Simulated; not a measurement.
## Step by step: NbTe2, relaxation of cell and atoms

Computed with DFT, PBE, PAW with the program's default frozen-core files, scalar-relativistic.

Command: `dft run input.yaml --threads 1 --pin off --max-ram 3072MiB --backend cpu --events-out ev --progress --plain --runs-dir out` The run took 14 s on 1 thread of Intel(R) Xeon(R) Platinum 8488C (Sapphire Rapids) (shared host).

```yaml
crystal:
  lattice:
    - [0.0, 3.2424318032, 3.2424318032]
    - [3.2424318032, 0.0, 3.2424318032]
    - [3.2424318032, 3.2424318032, 0.0]
  atoms:
    - { symbol: Nb, position: [0.0, 0.0, 0.0] }
    - { symbol: Te, position: [0.25, 0.25, 0.25] }
    - { symbol: Te, position: [0.75, 0.75, 0.75] }
kpoints:
  mp_grid: { grid: [9, 9, 9] }
scf:
  occupations: { method: fermi_dirac, width: 0.03 }
hamiltonian:
  xc: pbe
  pseudopotentials: { kind: paw }
output:
  forces: true
  stress: true
  write_density: true
  write_potential: true
  elf: true
  volumetric_format: npy
relax:
  f_tol: 0.005
  max_steps: 80
  cell: {}
```

Spin polarisation is left out, and whether a magnetic state lies lower isn't shown here.

No spin–orbit coupling, which matters for the heavy atoms here.

The cell is built from the fluorite type as a first guess.

The cutoff is 420 eV; energies and pressures of the walk include the program's estimate of the Pulay term.

Each frame lists the cell vectors (Å), then Cartesian positions (Å); symmetry keeps all forces zero. Free energies count from the first step, -18511.4705 eV.

The walk took 5 evaluations in all; steps that aren't listed are left out.

Step 1: E = 0.0 meV, P = 18.14 GPa

```
cell 0.0000 3.2424 3.2424 3.2424 0.0000 3.2424 3.2424 3.2424 0.0000
Nb    0.0000    0.0000    0.0000
Te    1.6212    1.6212    1.6212
Te    4.8636    4.8636    4.8636
```

Step 2:

```
cell 0.0000 3.4005 3.4005 3.4005 0.0000 3.4005 3.4005 3.4005 0.0000
Nb    0.0000    0.0000    0.0000
Te    1.7003    1.7003    1.7003
Te    5.1008    5.1008    5.1008
```

Step 3: E = -616.6 meV, P = 0.48 GPa

```
cell 0.0000 3.4260 3.4260 3.4260 0.0000 3.4260 3.4260 3.4260 0.0000
Nb    0.0000    0.0000    0.0000
Te    1.7130    1.7130    1.7130
Te    5.1390    5.1390    5.1390
```

Q: Give the energy, pressure of step 2.

A: E = -601.7 meV, P = 2.29 GPa
```
Nb    0.0000    0.0000    0.0000
Te    1.7003    1.7003    1.7003
Te    5.1008    5.1008    5.1008
```

Q: How does the relaxation end?

A: It converges, with a = 6.866 Å, b = 6.866 Å, c = 6.866 Å, α = 90.00°, β = 90.00°, γ = 90.00° (conventional cell, space group Fm-3m). The last solve (on a basis chosen afresh for the final cell, so its energy is not quite comparable) gives E = -619.5 meV, P = 0.02 GPa:
```
cell 0.0000 3.4329 3.4329 3.4329 0.0000 3.4329 3.4329 3.4329 0.0000
Nb    0.0000    0.0000    0.0000
Te    1.7164    1.7164    1.7164
Te    5.1493    5.1493    5.1493
```
